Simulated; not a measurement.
# Trial structures of InSb

InSb was placed in 4 structures, borrowed from other compounds or built from prototypes, and relaxed with PBEsol and then r2SCAN+rVV10 in a plane-wave code, symmetry kept. Energies are static, from a final single point; gaps are the least over its mesh and special points. Computed values alone, no measurements; non-magnetic cells, some hypothetical.

```json
{"start": "zincblende", "ends in": "F-43m", "volume (Å³/atom)": "34.69", "energy, r2SCAN+rVV10 (meV/atom)": "0", "gap, r2SCAN+rVV10 (eV)": "0.10", "shaken (PBEsol)": "returns (8 atoms)"}
{"start": "wurtzite", "ends in": "P6_3mc", "volume (Å³/atom)": "34.67", "energy, r2SCAN+rVV10 (meV/atom)": "8", "gap, r2SCAN+rVV10 (eV)": "0.13", "shaken (PBEsol)": "returns (16 atoms)"}
{"start": "h-MgO type", "ends in": "P6_3/mmc", "volume (Å³/atom)": "33.39", "energy, r2SCAN+rVV10 (meV/atom)": "249", "gap, r2SCAN+rVV10 (eV)": "metal", "shaken (PBEsol)": "returns (16 atoms)"}
{"start": "NiAs type", "ends in": "P6_3/mmc", "volume (Å³/atom)": "28.03", "energy, r2SCAN+rVV10 (meV/atom)": "183", "gap, r2SCAN+rVV10 (eV)": "metal", "shaken (PBEsol)": "returns (16 atoms)"}
```
Energies count from the lowest cell; the last column tells what a randomly displaced small cell does when relaxed without symmetry, which tests only the distortions that fit it.

The two lowest cells, from zincblende and wurtzite, differ by 8 meV an atom, too little for a functional to decide. Other structures, not tried here, could lie lower.

The cells in order of energy (the first three):
- zincblende: F-43m, 34.69 Å³ an atom. In is surrounded by 4 Sb at 2.82 Å; Sb is surrounded by 4 In at 2.82 Å.
- wurtzite: P6_3mc, 34.67 Å³ an atom. In is surrounded by 4 Sb at 2.82–2.83 Å; Sb is surrounded by 4 In at 2.82–2.83 Å.
- NiAs type: P6_3/mmc, 28.03 Å³ an atom. In has 6 Sb at 3.04 Å; Sb has 6 In at 3.04 Å.

The lowest symmetric cell:
```
In Sb
1.0
     0.00000    3.26126    3.26126
     3.26126    0.00000    3.26126
     3.26126    3.26126    0.00000
In Sb
1 1
Direct
  0.00000 0.00000 0.00000
  0.25000 0.25000 0.25000
```

Spin-orbit coupling is left out, which matters wherever the heavy atoms make up the band edges.

Wall-clock times: r2SCAN+rVV10 single point (4 runs, 2 to 4 atoms), 4.4 to 20 s each on 2 threads; PBEsol relaxation (8 runs, 2 to 16 atoms), 2.4 s to 4.8 min each on 2 threads, plus one NVIDIA H100 GPU for 3 of the runs; r2SCAN+rVV10 relaxation (4 runs, 2 to 4 atoms), 6.8 to 29 s each on 2 threads. They ran on 2 threads of AMD EPYC 7R13 (Zen 3) or AMD EPYC 9R45 (Zen 5), plus one NVIDIA H100 GPU for 3 of the runs. Each time covers all that its run computed. The hosts were shared with other jobs. The program was a development build.
